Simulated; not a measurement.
**H started in the widest void in spinel ZnGa2O4, 57 atoms, charge +1**

All numbers below come from DFT, PBEsol, PAW, plane waves.

Command:

```sh
dft run in.yaml --threads 8 --pin off --max-ram 17100MiB --runs-dir r --events-out ev --progress --plain
```

The input less its lattice and atoms:

```yaml
crystal:
  symmetry: { detect: false }
kpoints:
  mp_grid: { grid: [1, 1, 1], shift: [0.25, 0.25, 0.25] }
hamiltonian:
  xc: pbesol
total_charge: 1
scf:
  occupations: { method: fermi_dirac, width: 0.01 }
relax:
  f_tol: 0.03
  max_steps: 80
  escape_saddle: false
  adjacent_minimum: "off"
output:
  forces: true
  eigenvalues: true
  populations: true
  charged_corrections: { epsilon: 10.4 }
  write_density: true
  write_potential: true
  elf: true
  volumetric_format: npy
```

Start:

```xyz
57
Lattice="8.3400 0.0000 0.0000 0.0000 8.3400 0.0000 0.0000 0.0000 8.3400" Properties=species:S:1:pos:R:3 pbc="T T T"
Zn    7.2924    3.1101    3.1057
Zn    3.1064    7.3205    3.1321
Zn    3.1487    3.1116    7.3267
Zn    1.0626    1.0772    1.0326
Zn    7.2958    7.2820    7.2755
Zn    5.1964    5.2423    1.0399
Zn    5.2095    1.0401    5.2256
Zn    1.0235    5.1953    5.2167
Ga    4.1651    0.0057    0.0190
Ga    6.2507    2.0850    8.3297
Ga    6.2607    8.3284    2.0735
Ga    0.0151    4.1875    8.3148
Ga    2.1230    6.2637    8.3160
Ga    8.3295    0.0623    4.1746
Ga    4.2116    4.1747    4.1842
Ga    2.1043    2.0750    4.1542
Ga    2.0666    4.1489    2.1028
Ga    4.1769    2.0770    2.0874
Ga    6.2407    6.2785    4.1361
Ga    2.0986    0.0089    6.2061
Ga    6.2499    4.1437    6.2905
Ga    8.3365    6.2832    2.0366
Ga    8.3091    2.1085    6.2594
Ga    4.1605    6.2774    6.2760
O     4.2741    0.0732    1.9651
O     6.1331    2.0152    1.9937
O     4.2803    1.9986    0.0662
O     6.1549    0.0635    0.0969
O     0.1163    4.2970    1.9716
O     1.9890    6.1893    2.0115
O     0.0982    6.1669    0.0602
O     1.9858    4.2600    0.0679
O     0.1143    0.1376    6.1821
O     2.0186    1.9819    6.1959
O     0.0789    1.9628    4.2684
O     1.9728    0.1082    4.2781
O     2.2090    2.1875    2.2009
O     4.0605    4.0523    2.1896
O     4.1004    2.1709    4.0862
O     2.1566    4.1246    4.1019
O     4.2162    4.2851    6.1606
O     6.1692    6.1651    6.1457
O     4.2609    6.1301    4.2678
O     6.1754    4.2853    4.2691
O     6.3306    6.3446    2.1321
O     8.2193    8.2316    2.1734
O     8.2527    6.3365    4.0787
O     6.3270    8.2087    4.0561
O     6.3754    2.1842    6.3513
O     8.2398    4.0885    6.3695
O     8.2751    2.2004    8.2781
O     6.3365    4.0916    8.2757
O     2.2111    6.3220    6.3499
O     4.0704    8.2280    6.3658
O     4.0775    6.3767    8.2425
O     2.1860    8.2598    8.2152
H     4.1575    5.9402    2.4269
```

Steps:

| step | energy less the first (eV) | largest force component (eV/Å) |
| --- | --- | --- |
| start | 0.000 | 1.524 |
| 1 | -0.779 | 1.614 |
| 2 | -1.559 | 1.819 |
| 3 | -2.317 | 1.576 |
| 4 | -2.717 | 1.026 |
| 5 | -2.897 | 0.927 |
| 6 | -2.960 | 0.920 |
| 7 | -2.999 | 0.200 |
| 8 | -3.009 | 0.178 |
| 9 | -3.012 | 0.039 |
| 10 | -3.012 | 0.009 |

A structure on the way, about -2.90 eV from the start:

```
Zn Ga O H
1.0
     8.34002    0.00000    0.00000
     0.00000    8.34002    0.00000
     0.00000    0.00000    8.34002
Zn Ga O H
8 16 32 1
Direct
  0.87566 0.37580 0.37235
  0.36057 0.89446 0.36322
  0.37198 0.37510 0.87575
  0.12530 0.12769 0.12212
  0.87366 0.87628 0.87192
  0.63012 0.62688 0.12128
  0.62809 0.12212 0.62512
  0.12656 0.62506 0.62411
  0.50032 0.00199 0.99818
  0.75027 0.25144 0.99795
  0.75126 0.00200 0.24727
  0.00124 0.50109 0.99872
  0.24905 0.75102 0.99821
  0.99820 0.00212 0.49848
  0.50075 0.48201 0.51121
  0.24689 0.25067 0.49833
  0.25020 0.50147 0.25016
  0.50093 0.25186 0.24743
  0.75830 0.74930 0.49676
  0.24915 0.00170 0.74948
  0.75313 0.50079 0.74872
  0.00122 0.75230 0.24669
  0.99964 0.25083 0.74900
  0.49938 0.74927 0.75614
  0.51203 0.01458 0.23575
  0.73802 0.24104 0.23662
  0.51150 0.24155 0.00970
  0.73810 0.01257 0.00890
  0.01229 0.51325 0.23795
  0.23803 0.74139 0.23634
  0.01094 0.73996 0.00757
  0.23935 0.51334 0.01110
  0.01079 0.01192 0.73694
  0.23860 0.23974 0.73718
  0.00999 0.24047 0.51007
  0.23583 0.01496 0.51122
  0.26394 0.26376 0.25935
  0.48984 0.49861 0.26662
  0.48866 0.25480 0.48705
  0.26445 0.48782 0.49014
  0.51080 0.51488 0.73886
  0.73270 0.74089 0.73102
  0.50673 0.73864 0.48695
  0.73740 0.51137 0.51135
  0.76345 0.76260 0.25987
  0.98948 0.99109 0.25959
  0.99189 0.76229 0.48707
  0.76069 0.98671 0.48615
  0.76057 0.26282 0.75948
  0.98927 0.49037 0.75971
  0.98839 0.26309 0.98714
  0.76192 0.49066 0.98583
  0.26489 0.76183 0.75756
  0.48880 0.98514 0.75653
  0.48909 0.76234 0.98942
  0.26205 0.98983 0.98671
  0.50092 0.67284 0.38739
```

End:

```xyz
57
Lattice="8.3400 0.0000 0.0000 0.0000 8.3400 0.0000 0.0000 0.0000 8.3400" Properties=species:S:1:pos:R:3 pbc="T T T"
Zn    7.2926    3.1354    3.1071
Zn    2.9719    7.4862    3.0128
Zn    3.1005    3.1281    7.2988
Zn    1.0358    1.0620    1.0300
Zn    7.2887    7.3109    7.2833
Zn    5.2629    5.1914    1.0083
Zn    5.2296    1.0121    5.2189
Zn    1.0658    5.2162    5.2085
Ga    4.1652    0.0300    8.3323
Ga    6.2596    2.0868    8.3231
Ga    6.2577    0.0091    2.0697
Ga    0.0110    4.1731    8.3297
Ga    2.0628    6.2686    8.3390
Ga    8.3189    0.0185    4.1648
Ga    4.1723    4.0305    4.2384
Ga    2.0524    2.0958    4.1599
Ga    2.0842    4.1806    2.0851
Ga    4.1751    2.1033    2.0620
Ga    6.3213    6.2556    4.1662
Ga    2.0814    0.0036    6.2525
Ga    6.2812    4.1667    6.2388
Ga    8.3352    6.2632    2.0648
Ga    0.0000    2.0884    6.2481
Ga    4.1805    6.2381    6.3963
O     4.2633    0.1261    1.9657
O     6.1556    2.0028    1.9745
O     4.2653    2.0138    0.0730
O     6.1519    0.0997    0.0807
O     0.0971    4.2745    1.9832
O     1.9761    6.1762    1.9779
O     0.0844    6.1671    0.0693
O     1.9963    4.2815    0.0953
O     0.0909    0.0948    6.1527
O     1.9910    1.9931    6.1516
O     0.0765    2.0068    4.2574
O     1.9559    0.1242    4.2733
O     2.1892    2.1926    2.1707
O     4.0909    4.1128    2.2043
O     4.0695    2.1248    4.0714
O     2.2026    4.0729    4.0776
O     4.2548    4.3012    6.1544
O     6.1089    6.1768    6.1197
O     4.2587    6.1689    3.9638
O     6.1370    4.2733    4.2610
O     6.3567    6.3495    2.1679
O     8.2471    8.2542    2.1709
O     8.2675    6.3523    4.0712
O     6.3469    8.2333    4.0600
O     6.3443    2.1853    6.3333
O     8.2520    4.0881    6.3346
O     8.2453    2.1891    8.2320
O     6.3582    4.0802    8.2134
O     2.2200    6.3467    6.3335
O     4.0789    8.2056    6.3289
O     4.0742    6.3579    8.3053
O     2.1810    8.2526    8.2364
H     4.3231    5.7821    3.0470
```

Self-consistency was reached.

Time: 99 s of wall time on 8 threads of a Neoverse-V1 processor, on a host shared with other runs; peak host memory 1.4 GiB.

How much energy did the relaxation gain, and which atom moved most?

3.01 eV in 10 steps, from a start with small random displacements (neighbours that lie too close to an added atom are first pushed off); atom 57 (H) moved 0.66 Å, the median atom 0.04 Å (drift of the whole cell removed).

The one k point has no symmetry partners, which can distort the end along one axis.
